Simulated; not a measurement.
Computed with DFT PBE, scalar-relativistic, plane waves, PAW. Settings: cutoff 420 eV, Γ-centred meshes spaced at most about 0.3 Å⁻¹, and about 0.25 Å⁻¹ or finer for metals (2π included), Gaussian smearing. No spin polarisation.

Each guess is relaxed in cell and atoms at zero pressure, on a coarse mesh first where it starts far from rest and then on a converged one. The steps can't lower the symmetry of the start, but it can rise. Energies are static (0 K, no zero-point motion).

Two unrelaxed guesses for Zn₃SnO:

A.

```
Zn Sn O
1.0
     1.56376   -2.69279    0.00000
     1.56376    2.69279    0.00000
     0.00000    0.00000    5.71215
Zn Sn O
3 1 1
Direct
  0.00000 0.00000 0.76789
  0.00000 0.00000 0.23211
  0.00000 0.00000 0.50000
  0.50000 0.50000 0.50000
  0.00000 0.00000 0.00000
```

B.

```
Zn Sn O
1.0
     4.20257    0.00000    0.00000
    -2.10129    3.63954    0.00000
     0.00000    0.00000    5.16032
Zn Sn O
3 1 1
Direct
  0.50000 0.00000 0.50000
  0.00000 0.50000 0.50000
  0.50000 0.50000 0.50000
  0.00000 0.00000 0.50000
  0.00000 0.00000 0.00000
```

Question: Where do they end, and which end is lower?

Answer: A ends lower, by 56 meV/atom. A: Cmmm at 9.6 Å³/atom → Cmmm at 26.1 Å³/atom; B: P6/mmm at 15.8 Å³/atom → P6/mmm at 21.8 Å³/atom. Counting Sn or Zn atoms around O (for each partner element, those within 1.25 times its shortest distance or 1.15 times the sum of covalent radii, where it is the nearest in units of that sum or under 1.3), the end of A and the end of B both have O 2. End of A. Conventional cell: a = 5.501 Å, b = 5.788 Å, c = 8.191 Å. Around Zn on a site of symmetry mm2 lie 1 O at 1.76 Å and 1 Zn at 2.34 Å; Sn has 4 Zn at 2.75–2.89 Å; O is surrounded by 2 Zn at 1.76 Å; 1 more site not described. End of B. Conventional cell: a = 5.489 Å, c = 4.182 Å. Zn has 2 Sn at 2.74 Å and 4 Zn at 2.74 Å; Sn has 2 O at 2.09 Å and 6 Zn at 2.74 Å; O is surrounded by 2 Sn at 2.09 Å.

Ends held by symmetry can be saddle points. Neither end is the lowest form computed: that has space group Pm (No. 6) and lies 0.32 eV/atom below the better end. Some candidate types were left out of the draw beforehand, so a known form may be missing.
